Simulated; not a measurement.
## Na started on a Cd site in zincblende CdTe, 64 atoms, charge −1

All numbers come from an electronic-structure code (PAW, plane waves, no spin–orbit coupling) at the single k point (¼, ¼, ¼) without its symmetry partners. The atoms were relaxed with PBEsol in a fixed cell; other functionals are single points on those atoms unless said otherwise. The valence top and gap of the host come from its small cell on a dense mesh, with the band extrema sought between the mesh points, lined up by the mean potential, PBEsol gap 0.65 eV, HSE06 (atoms relaxed with HSE06) gap 1.62 eV. The charge correction uses an assumed dielectric constant of 10.2.

Cell: a = 12.979 Å, b = 12.979 Å, c = 12.979 Å, α = 90.00°, β = 90.00°, γ = 90.00°.

Nearest atoms after relaxation, from the placed atom (for vacancies from the middle of the vacant sites): Te at 2.93 Å, Te at 2.93 Å, Te at 2.93 Å, Te at 2.93 Å.

Chemical potentials μ are those of reference phases of the elements at zero temperature by the same functional (the usual solids, diamond for C, grey Sn, and the molecules H2, N2, O2, F2, Cl2, Br2 and S8).

| functional | E(defect) − E(host) − Σ nμ + q·E_VBM (eV) | monopole (eV) | alignment (eV) | formation energy at E_F = VBM (eV) | moment (μB) | wall time, shared host |
| --- | --- | --- | --- | --- | --- | --- |
| PBEsol | 0.19 | 0.15 | 0.11 | 0.45 | 0 (no spin) | 6 s on NVIDIA GB200 (relaxation) |

Q: Estimate the formation energy and moment that HSE06 (atoms relaxed with HSE06) gives on these atoms.

A: 0.93 eV at E_F = VBM (0.68 eV before the monopole term 0.15 eV and the alignment 0.10 eV), moment 0 (no spin).

Q: How does the monopole term follow by hand for this cubic cell?

A: q²·α·e²/(4πε₀)/(2εL) with the Madelung constant α = 2.837 and e²/4πε₀ = 14.40 eV·Å: 1 × 2.837 × 14.40 / (2 × 10.2 × 12.979) = 0.15 eV.

HSE06 (atoms relaxed with HSE06) one-electron levels near the gap (the ten most localised at most), from the host's valence top, not corrected for the charge's images:

```tsv
level (eV)	spin	filling	atoms sharing it	element of the atom with most weight
-0.14	both	2.00	41.4	spread
-0.14	both	2.00	41.4	spread
```

All elements are taken at their own reference at once; growth conditions shift these energies, within the limits that competing phases set.

One k point and a cell of this size can leave errors of several tenths of an eV in such numbers.
